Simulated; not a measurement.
Structure optimisation: palladium, simple cubic

Method: DFT, PBE, plane waves (420 eV) with PAW, scalar-relativistic.

k-point mesh 12×12×12, Fermi-Dirac smearing 0.05 eV, starting moments 0.50 μB. Cell and atoms relax.

Starting structure:

```yaml
crystal:
  lattice:
    - [2.5140960172, 0.0, 0.0]
    - [0.0, 2.5140960172, 0.0]
    - [0.0, 0.0, 2.5140960172]
  atoms:
    - { symbol: Pd, position: [0.0, 0.0, 0.0], spin: 0.5 }
hamiltonian:
  xc: pbe
  pseudopotentials:
    kind: paw
    paw:
      Pd: "pseudopotentials/Pd.paw"
basis:
  ecutwfc: 420
  fft_grid_basis: typed
kpoints:
  mp_grid: { grid: [12, 12, 12], shift: [0, 0, 0] }
magnetization:
  spin_polarized: true
scf:
  occupations: { method: fermi_dirac, width: 0.05 }
relax:
  max_steps: 60
  f_tol: 0.01
  cell: {}
output:
  write_density: true
  write_potential: true
  elf: true
  volumetric_format: npy
```

Question: What cell does the relaxation end in?

Answer: Pm-3m with a = 2.615 Å; 17.88 Å³ per atom against 15.89 at the start (12.5 %).

Question: How much energy does the relaxation gain?

Answer: 107.2 meV per atom.

Path of the relaxation (the plane waves are chosen anew near the end, which can shift the energy a little):

```csv
step,E − E(final) (meV/atom),V (Å³/atom),P (GPa),max force (eV/Å)
0,107.22,15.891,19.49,0.000
1,3.34,18.230,-2.29,0.000
2,0.77,17.953,-0.51,0.000
3,0.62,17.880,-0.01,0.000
4,0.00,17.880,-0.02,0.000
```

Question: Which magnetic state does it end in?

Answer: non-magnetic.

Timing: the PBE relaxation behind this took 17 s of wall time on one thread of Intel Xeon Platinum 8259CL (Skylake/Cascade Lake). Launch command: `dft run input.yaml --threads 1 --pin off --max-ram 3584MiB --backend cpu --events-out ev --progress --plain --runs-dir out`. The host was shared, and the program was a development build.
